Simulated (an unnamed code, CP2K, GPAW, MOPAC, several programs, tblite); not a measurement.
YP (CsCl type) from semi-empirical methods to plane-wave DFT

YP built on the CsCl prototype, relaxed with r2SCAN in the unnamed code, was computed with several methods. It is cubic, Pm-3m (No. 221); conventional cell a = 3.476 Å, 21.00 Å³ an atom. Around Y lie 8 P at 3.01 Å; around P lie 8 Y at 3.01 Å. The cell comes from a prototype generator: it can be a known phase or a hypothetical one. Spin polarisation is off.

```cif
data_structure
_symmetry_space_group_name_H-M 'P 1'
_symmetry_Int_Tables_number 1
_cell_length_a 3.4761
_cell_length_b 3.4761
_cell_length_c 3.4761
_cell_angle_alpha 90.000
_cell_angle_beta 90.000
_cell_angle_gamma 90.000
_cell_volume 42.00
loop_
_atom_site_label
_atom_site_type_symbol
_atom_site_fract_x
_atom_site_fract_y
_atom_site_fract_z
_atom_site_occupancy
Y1 Y 0.00000 0.00000 0.00000 1
P1 P 0.50000 0.50000 0.50000 1
```

Gaps and times are for a single point on this cell; volume and bulk modulus come from each method's own relaxation or energy curve at fixed shape. Times are rough, from shared hosts (Arm Neoverse V2), and each method has its own mesh and cell size. PM6 (MOPAC), PM7 (MOPAC), GFN1-xTB (tblite) treat a cluster of cells at its zone centre, which samples few k points: where these miss a band edge, the gap comes out too large for that reason alone. Gaps from k meshes are read at a limited set of points (mesh, symmetry points, PBE's band edges), so each method's own least gap may be somewhat smaller. xTB and the PM methods were fitted mostly to molecules, and can miss a solid's gap by electronvolts. Minimal bases can be far off for gaps. d marks a direct gap, i an indirect one (no mark: not told apart), a dash a value that wasn't computed or didn't pass its checks.

```json
{"method": "light PBE (260 eV and a coarse mesh)", "kind": "light plane-wave", "gap (eV)": "overlap 0.50", "own volume (Å³/atom)": "–", "bulk modulus (GPa)": "–", "atoms computed": "2", "processor time": "0.54 s"}
{"method": "PBE", "kind": "semilocal", "gap (eV)": "overlap 0.57", "own volume (Å³/atom)": "20.95", "bulk modulus (GPa)": "88", "atoms computed": "2", "processor time": "1.5 s"}
{"method": "r2SCAN", "kind": "semilocal", "gap (eV)": "overlap 0.33", "own volume (Å³/atom)": "21.00", "bulk modulus (GPa)": "90", "atoms computed": "2", "processor time": "4.1 s"}
{"method": "GFN1-xTB (tblite)", "kind": "tight binding", "gap (eV)": "0", "own volume (Å³/atom)": "–", "bulk modulus (GPa)": "–", "atoms computed": "54"}
{"method": "PBE/SZV (CP2K)", "kind": "small basis", "gap (eV)": "overlap 1.07", "own volume (Å³/atom)": "20.75", "bulk modulus (GPa)": "103", "atoms computed": "2"}
{"method": "PBE/single zeta (GPAW)", "kind": "small basis", "gap (eV)": "overlap 0.56", "own volume (Å³/atom)": "–", "bulk modulus (GPa)": "–", "atoms computed": "2"}
{"method": "PBE/DZVP (CP2K)", "kind": "small basis", "gap (eV)": "overlap 0.54", "own volume (Å³/atom)": "20.97", "bulk modulus (GPa)": "89", "atoms computed": "2"}
{"method": "PM7 (MOPAC)", "kind": "semi-empirical", "gap (eV)": "5.69", "own volume (Å³/atom)": "–", "bulk modulus (GPa)": "–", "atoms computed": "54"}
{"method": "PM6 (MOPAC)", "kind": "semi-empirical", "gap (eV)": "4.62", "own volume (Å³/atom)": "–", "bulk modulus (GPa)": "–", "atoms computed": "54"}
```

Volumes against r2SCAN's: PBE -0.2 %, PBE/SZV (CP2K) -1.2 %, PBE/DZVP (CP2K) -0.1 %.

Runs without a result: GFN2-xTB (tblite) (single point).

With PBE and r2SCAN the bands overlap or touch, or nearly. Semilocal functionals can close a real gap, so this doesn't show a metal; small gaps of other methods may in turn close between the points read or with spin-orbit coupling, and the solid may be a semimetal.
